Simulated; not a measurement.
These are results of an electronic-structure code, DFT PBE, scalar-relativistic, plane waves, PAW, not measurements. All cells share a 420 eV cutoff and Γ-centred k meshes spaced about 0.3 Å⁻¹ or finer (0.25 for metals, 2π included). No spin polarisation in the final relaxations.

These are static total energies at zero pressure. All come from trial cells, and lower structures may exist.

Question: Order these relaxed structures of Si3Se2 by energy, lowest first, with the energy over the lowest of them.
A.

```cif
data_structure
_symmetry_space_group_name_H-M 'I-4m2'
_symmetry_Int_Tables_number 119
_cell_length_a 3.7454
_cell_length_b 3.7454
_cell_length_c 19.1856
_cell_angle_alpha 90.000
_cell_angle_beta 90.000
_cell_angle_gamma 90.000
_cell_volume 269.14
loop_
_atom_site_label
_atom_site_type_symbol
_atom_site_symmetry_multiplicity
_atom_site_Wyckoff_symbol
_atom_site_fract_x
_atom_site_fract_y
_atom_site_fract_z
_atom_site_occupancy
Si1 Si 4 f 0.50000 0.00000 0.42772 1
Si2 Si 2 a 0.00000 0.00000 0.00000 1
Se1 Se 4 e 0.00000 0.00000 0.35271 1
```

B.

```cif
data_structure
_symmetry_space_group_name_H-M 'R-3m:H'
_symmetry_Int_Tables_number 166
_cell_length_a 3.5097
_cell_length_b 3.5097
_cell_length_c 29.9166
_cell_angle_alpha 90.000
_cell_angle_beta 90.000
_cell_angle_gamma 120.000
_cell_volume 319.14
loop_
_atom_site_label
_atom_site_type_symbol
_atom_site_symmetry_multiplicity
_atom_site_Wyckoff_symbol
_atom_site_fract_x
_atom_site_fract_y
_atom_site_fract_z
_atom_site_occupancy
Si1 Si 3 b 0.66667 0.33333 0.83333 1
Si2 Si 6 c 0.00000 0.00000 0.88610 1
Se1 Se 6 c 0.33333 0.66667 0.93375 1
```

Answer: A (0 meV/atom), B (163 meV/atom). Forms: A I-4m2; B R-3m. Counting Se atoms around Si (those within 1.25 times the shortest such distance or 1.15 times the sum of covalent radii, 1.27 where that leaves under three; the shortest distance is added where it exceeds 1.18 times the sum of covalent radii; a slash parts the counts of unlike sites): A has Si 2/8 from 3.9 Å; B has Si 3/6 from 3.6 Å. A holds Si–Si nets (shortest 2.33 Å); in B the shortest Si–Si distance is 2.57 Å, near bonding range too.

Weakly bound directions are ill-defined at this level, which has no dispersion term (I-4m2, R-3m), and this can change margins and order among such cells. With atoms moved at random, I-4m2 came back. Without a clear test, and held by symmetry: R-3m. Some structure types and database cells were kept out of the candidates from the start, so a known form may be missing.

Run times: 4 of the runs behind this (PBE cell relaxation; inputs of 5 atoms) needed 98 s to 7 min of wall time each, on one thread of Intel Xeon at 2.5 GHz (Skylake/Cascade Lake). Launch command: `dft run input.yaml --threads 1 --pin off --max-ram 2560MiB --backend cpu --events-out ev --progress --plain --runs-dir out`. The hosts were shared, so the times are rough. The program was a development build.
